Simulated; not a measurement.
Method: DFT PBE, scalar-relativistic, plane waves, PAW. All cells share a 420 eV cutoff and Γ-centred k meshes spaced at most about 0.3 Å⁻¹ (about 0.25 or finer for metals, 2π included). No spin polarisation.

Temperature and zero-point effects are left out.

Question: Which of these relaxed structures of Zn2Si2N is the lowest in energy?
A. Space group I4/mmm (No. 139), tetragonal, a = 3.259 Å, c = 14.284 Å. Around Zn lie 4 Zn at 2.30 Å; Si is surrounded by 1 Si at 2.29 Å and 4 N at 2.57 Å; N is surrounded by 8 Si at 2.57 Å (long contacts).
B. Space group I4/mmm (No. 139), tetragonal, a = 3.252 Å, c = 14.140 Å. Zn is surrounded by 1 Zn at 2.37 Å, 4 N at 2.59 Å and 4 Si at 2.86 Å; Si has 4 Si at 2.30 Å and 4 Zn at 2.86 Å; N is surrounded by 8 Zn at 2.59 Å.

Answer: B. The other, A, lies 173 meV/atom higher. Counting Si or Zn atoms around N (for each partner element, those within 1.25 times its shortest distance or 1.15 times the sum of covalent radii, where it is the nearest in units of that sum or under 1.3; the shortest distance is added where it is long for a bond): B has N 8 from 2.6 Å; A has N 8 from 2.6 Å. B holds Si–Si nets (shortest 2.30 Å); A holds Si–Si pairs (shortest 2.29 Å). Both come from invented guesses. The lowest form computed isn't among them: it has space group P-6m2 (No. 187), 15.0 Å³/atom and lies 0.72 eV/atom below the best shown. Even the lowest of the cells shown lies +0.92 eV/atom against the elements.

Cells relaxed within their symmetry can be saddle points. Some candidate types were left out of the draw beforehand, so a known form may be missing.
